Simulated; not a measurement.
GdSe2 (fluorite structure)

Level of theory: DFT, PBE+U (U_eff = 6 eV on Gd 4f), scalar-relativistic, collinear spin; plane waves to 420 eV with PAW datasets, 8×8×8 k-mesh, Gaussian smearing of 0.05 eV; PAW files: the program's generated set soft_2.

```
Gd Se
1.0
     0.00000    3.46255    3.46255
     3.46255    0.00000    3.46255
     3.46255    3.46255    0.00000
Gd Se
1 2
Direct
  0.00000 0.00000 0.00000
  0.25000 0.25000 0.25000
  0.75000 0.75000 0.75000
```

The structure was built from a prototype; whether the compound forms in it isn't claimed.

Magnetic state: ferromagnetic, site spin moments Gd 7.03; Se -0.06 μB.

The cell has space group Fm-3m (read at 0.01 Å). In it the stress is 0.00, 0.00, 0.00, 0.00, 0.00, 0.00 GPa and the largest force component 0.000 eV/Å. Each change below starts from this cell, without further relaxation. Stress is in GPa, positive in compression, in the order xx, yy, zz, yz, xz, xy; energies are counted from the cell above and are free energies with the smearing's entropy, which match forces and stress in a metal.

Task: What happens when atom 2 (Se) is moved by 0.12 Å along z?

Result: The energy changes by 26.5 meV per cell, and the force on it along the shift is -0.441 eV/Å (−F/u = 3.68 eV/Å²). Stress: 0.24, 0.24, 0.02, 0.00, 0.00, -1.27.
| atom | Fx (eV/Å) | Fy | Fz |
| --- | --- | --- | --- |
| Gd1 | 0.000 | 0.000 | 0.178 |
| Se2 | 0.000 | 0.000 | -0.441 |
| Se3 | 0.000 | 0.000 | 0.263 |
In a harmonic crystal the energy would rise by −½F·u = ½ × 3.68 × 0.12² eV = 26.5 meV, which matches.

Task: What stress follows from an engineering strain of -1 % in yz, atoms carried along?

Result: 0.01, 0.00, 0.00, 0.27, 0.00, 0.00 GPa; the energy changes by 0.7 meV per cell.
| atom | Fx (eV/Å) | Fy | Fz |
| --- | --- | --- | --- |
| Gd1 | 0.000 | 0.000 | 0.000 |
| Se2 | 0.055 | 0.000 | 0.000 |
| Se3 | -0.055 | 0.000 | 0.000 |
The change of the stress over the strain gives a clamped-atom stiffness of about 27 GPa for this component.

Task: All atoms and the cell are disturbed at random:
```xyz
3
Lattice="0.0822 3.4812 3.4054 3.5383 0.0473 3.4403 3.5388 3.5167 0.0468" Properties=species:S:1:pos:R:3 pbc="T T T"
Gd    0.0149    0.0185    0.0058
Se    1.7963    1.7474    1.7111
Se    5.3482    5.2792    5.1755
```
Give the energy change, the stress and the forces.

Result: -5.0 meV per cell; stress 1.88, 1.18, -2.09, -0.30, -0.45, -0.38 GPa.
| atom | Fx (eV/Å) | Fy | Fz |
| --- | --- | --- | --- |
| Gd1 | -0.044 | -0.070 | -0.010 |
| Se2 | -0.076 | -0.059 | -0.071 |
| Se3 | 0.120 | 0.129 | 0.081 |

Scalar-relativistic only: spin–orbit splittings of the heavy atoms' levels are missing. The run wasn't fully tested for a lower electronic state. Site moments are of spin, integrated over atomic spheres. A displaced or strained copy of the relaxed cell lay 1.4 meV/atom lower, so the structure isn't a true minimum at this level, unless the mesh, which matters in a metal, makes it so. The moments were started parallel, and the real magnetic order may be another.

Cost: 4 timed runs behind this (inputs of 3 atoms) needed 29 s to 2.7 min of wall time each, on 2 threads of Arm Neoverse V2. Launch command: `dft run input.yaml --threads 2 --pin off --max-ram 2662MiB --backend cpu --events-out ev --progress --plain --runs-dir out`. The hosts were shared, and the program was a development build.
